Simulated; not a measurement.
Method: DFT PBE, scalar-relativistic, plane waves, PAW. Settings: cutoff 420 eV, Γ-centred meshes spaced at most about 0.3 Å⁻¹, and about 0.25 Å⁻¹ or finer for metals (2π included), Gaussian smearing. No spin polarisation.

Energies over the elements count from the elements' standard structures at the same level (Cl₂ as a molecule), with no fitted energy shifts.

Temperature and zero-point effects are left out. Only the structures computed here compete, so a lower one can exist. No dispersion correction is applied, so the spacing and binding between layers, chains or molecules are poorly described. The cell is a metal run without spin; a magnetic state may lie lower.

A search for AlCl₅ gave 6 distinct relaxed structures. Coordination counts Cl atoms around Al (those within 1.25 times the shortest such distance or 1.15 times the sum of covalent radii). Cells relaxed within their symmetry can be saddle points.

Q: What is the best candidate for AlCl₅?

A: The one with space group P-62m (No. 189), reached from: Mg5Ga type (P-62m). It has a = 9.349 Å, c = 2.920 Å, 36.8 Å³/atom, no gap on the mesh. Al has 6 Cl at 2.33 Å and 2 Al at 2.92 Å; Cl on a site of symmetry m2m has 2 Al at 2.33 Å; Cl on a site of symmetry -6 is surrounded by 2 Cl at 2.92 Å (long contacts). Its energy over the elements is −0.61 eV/atom. It lies below the elements, which doesn't yet make it stable against other compounds or structures. An observed structure of this formula, if there is one, may be missing.

```cif
data_structure
_symmetry_space_group_name_H-M 'P-62m'
_symmetry_Int_Tables_number 189
_cell_length_a 9.3495
_cell_length_b 9.3495
_cell_length_c 2.9199
_cell_angle_alpha 90.000
_cell_angle_beta 90.000
_cell_angle_gamma 120.000
_cell_volume 221.04
loop_
_atom_site_label
_atom_site_type_symbol
_atom_site_symmetry_multiplicity
_atom_site_Wyckoff_symbol
_atom_site_fract_x
_atom_site_fract_y
_atom_site_fract_z
_atom_site_occupancy
Al1 Al 1 a 0.00000 0.00000 0.00000 1
Cl1 Cl 3 g 0.80634 0.00000 0.50000 1
Cl2 Cl 2 c 0.33333 0.66667 0.00000 1
```

Q: How much higher is the R-3m structure with 21.7 Å³/atom and coordination Al 6 (reached from: Mg5Ag type (R32), changed on relaxing)?

A: 95 meV/atom. It has no gap on its mesh. It holds Cl–Cl pairs (shortest 1.97 Å).

Q: How much higher is the P4/mmm structure with 53.7 Å³/atom and coordination Al 4 (reached from: random cell)?

A: 131 meV/atom. It has no gap on its mesh.
